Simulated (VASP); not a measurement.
# TiAs (F-43m) in VASP: settings compared, part 2 of 2

VASP 6.6.1.

### 3 Relaxation of the atoms, r2SCAN (atoms moved at random, drawn with an rms of 0.02 Å)

run.py reads:

```python
from ase.calculators.vasp import Vasp
from ase.io import read
from ase.optimize import LBFGS

atoms = read('POSCAR')
calc = Vasp(
    directory='calc',
    xc='r2scan',
    pp='PBE',
    setups='recommended',
    prec='Accurate',
    encut=520,
    ediff=1e-07,
    ismear=0,
    sigma=0.05,
    lreal=False,
    lasph=True,
    nelm=100,
    algo='Normal',
    isif=2,
    lwave=True,
    lcharg=False,
    lmixtau=True,
    kpts=[6, 6, 6],
    gamma=True,
)
atoms.calc = calc
opt = LBFGS(atoms, trajectory='relax.traj')
converged = opt.run(fmax=0.02, steps=40)
print('converged:', converged)

print('energy (eV):', atoms.get_potential_energy())
print('free energy (eV):', atoms.get_potential_energy(force_consistent=True))
print('forces (eV/A):')
print(atoms.get_forces())
print('stress (eV/A^3, Voigt):', atoms.get_stress())
print('Fermi level (eV):', calc.get_fermi_level())
print('cell (A, degrees):', atoms.cell.cellpar())
print('volume (A^3):', atoms.get_volume())
print('scaled positions:')
print(atoms.get_scaled_positions())
```

POSCAR reads:

```
TiAs
1.0
    0.0000000000      2.8815700000      2.8815700000
    2.8815700000      0.0000000000      2.8815700000
    2.8815700000      2.8815700000      0.0000000000
Ti As
1 1
Direct
    0.0024820000     -0.0016820000      0.0015910000
    0.7460850000      0.7489250000      0.7519830000
```

Potentials or basis: VASP PAW PBE potentials, release 64 (Ti_sv, As).

Launch:

```console
> python run.py
```

What it wrote:

```text
Step     Time          Energy          fmax
LBFGS:    0 --:--:--      -28.554412        0.229302
LBFGS:    1 --:--:--      -28.555708        0.166216
LBFGS:    2 --:--:--      -28.557179        0.005316
converged: True
energy (eV): -28.5559592
free energy (eV): -28.55717937
forces (eV/A):
[[-0.0031414  -0.0031414  -0.00291881]
 [ 0.0031414   0.0031414   0.00291881]]
stress (eV/A^3, Voigt): [6.15663214e-03 6.15663214e-03 6.15991268e-03 8.49482999e-05
 8.49482999e-05 5.77854956e-05]
Fermi level (eV): 4.69333778
cell (A, degrees): [ 4.07515537  4.07515537  4.07515537 60.         60.         60.        ]
volume (A^3): 47.85391984921178
scaled positions:
[[0.99930662 0.99864613 0.00182311]
 [0.74926038 0.74859687 0.75175089]]
```

OUTCAR:

```text
ENCUT = 520.000000
   EDIFF = 1.00e-07
   METAGGA = R2SCAN
   PREC = Accurate
   ISIF = 2
   ISMEAR = 0
   NELM = 100
   LASPH = .TRUE.
   LREAL = .FALSE.

 ion  position               nearest neighbor table
   1  0.999  0.999  0.002-   2 2.50   2 2.50   2 2.50   2 2.50
   2  0.749  0.749  0.752-   1 2.50   1 2.50   1 2.50   1 2.50

  LATTYP: Found a face centered cubic cell.
 ALAT       =     5.7631400000

  Lattice vectors:

 A1 = (   0.0000000000,   2.8815700000,   2.8815700000)
 A2 = (   2.8815700000,   0.0000000000,   2.8815700000)
 A3 = (   2.8815700000,   2.8815700000,   0.0000000000)

Analysis of symmetry for initial positions (statically):
=====================================================================
 Subroutine PRICEL returns:
 Original cell was already a primitive cell.

 Routine SETGRP: Setting up the symmetry group for a
 face centered cubic supercell.

 Subroutine GETGRP returns: Found  2 space group operations
 (whereof  1 operations were pure point group operations)
 out of a pool of 48 trial point group operations.

The static configuration has the point symmetry C_1 .
 The point group associated with its full space group is C_1h.
[... 176 lines left out ...]
      5      -7.4368      2.00000
      6       1.8430      2.00000
      7       1.8431      2.00000
      8       1.8443      2.00000
      9       5.1966      0.00000
     10       5.1967      0.00000
     11       7.9206      0.00000
     12       9.2559      0.00000
[... 331 lines left out ...]
 k-point    24 :       0.5000    0.3333    0.5000
  band No.  band energies     occupation
      1     -55.4499      2.00000
      2     -30.6863      2.00000
      3     -30.6672      2.00000
      4     -30.6647      2.00000
      5      -6.4235      2.00000
      6       0.4761      2.00000
      7       1.8687      2.00000
      8       2.2256      2.00000
      9       4.8997      0.00000
     10       5.3846      0.00000
     11       5.4056      0.00000
     12       7.1349      0.00000

 [... further k-points ...]

------------------------ aborting loop because EDIFF is reached ----------------------------------------

  FORCE on cell =-STRESS in cart. coord.  units (eV):
  Direction    XX          YY          ZZ          XY          YZ          ZX
  --------------------------------------------------------------------------------------
  -------------------------------------------------------------------------------------
  Total       -0.2946189     -0.2946189     -0.2947758     -0.0027653     -0.0040788     -0.0040651
  in kB       -9.8640121     -9.8640121     -9.8692681     -0.0925826     -0.1365591     -0.1361022
  external PRESSURE =      -9.8657641 kB  Pullay stress =       0.0000000 kB

 VOLUME and BASIS-vectors are now :
 -----------------------------------------------------------------------------
  energy-cutoff  :      520.00
  volume of cell :       47.85
      direct lattice vectors                 reciprocal lattice vectors
     0.000000000  2.881570000  2.881570000    -0.173516521  0.173516521  0.173516521
     2.881570000  0.000000000  2.881570000     0.173516521 -0.173516521  0.173516521
     2.881570000  2.881570000  0.000000000     0.173516521  0.173516521 -0.173516521

 POSITION                                       TOTAL-FORCE (eV/Angst)
 -----------------------------------------------------------------------------------
      2.88292      2.88483      5.75724        -0.003141     -0.003141     -0.002919
      4.32336      4.32527      4.31618         0.003141      0.003141      0.002919
 -----------------------------------------------------------------------------------
    total drift:                                0.000938     -0.000472     -0.000773

  FREE ENERGIE OF THE ION-ELECTRON SYSTEM (eV)
  ---------------------------------------------------
  free  energy   TOTEN  =       -28.5571793678 eV

  energy  without entropy=      -28.5547390374  energy(sigma->0) =      -28.55595920
```

INCAR:

```text
ENCUT = 520.000000
SIGMA = 0.050000
EDIFF = 1.00e-07
ALGO = Normal
METAGGA = R2SCAN
PREC = Accurate
ISIF = 2
ISMEAR = 0
NELM = 100
LASPH = .TRUE.
LCHARG = .FALSE.
LWAVE = .TRUE.
LMIXTAU = .TRUE.
LREAL = .FALSE.
```

Results:

```yaml
Free_energy: -28.5572 eV
Energy_gained_by_relaxing: 1.4 meV/atom
Ionic_steps: 3
Pressure_after_relaxing: -1.0 GPa
Largest_force_after_relaxing: 0.005 eV/Å
Band_gap_on_the_k_mesh: none (metal or under the smearing width)
```

Forces in eV/Å, atoms in the order of the input:
```
Ti  -0.003 -0.003 -0.003
As   0.003  0.003  0.003
```

Step by step:
| step | energy change (eV) | largest force (eV/Å) | pressure (GPa) |
| --- | --- | --- | --- |
| 1 | 0.0000 | 0.2293 | -0.97 |
| 2 | -0.0013 | 0.1662 | -0.97 |
| 3 | -0.0028 | 0.0053 | -0.99 |

Final structure:
```
Ti As
1.0
     0.00000    2.88157    2.88157
     2.88157    0.00000    2.88157
     2.88157    2.88157    0.00000
Ti As
1 1
Direct
  0.99931 0.99865 0.00182
  0.74926 0.74860 0.75175
```

Caveat: the PAW data sets were made with another functional, which shifts forces and pressure a little.
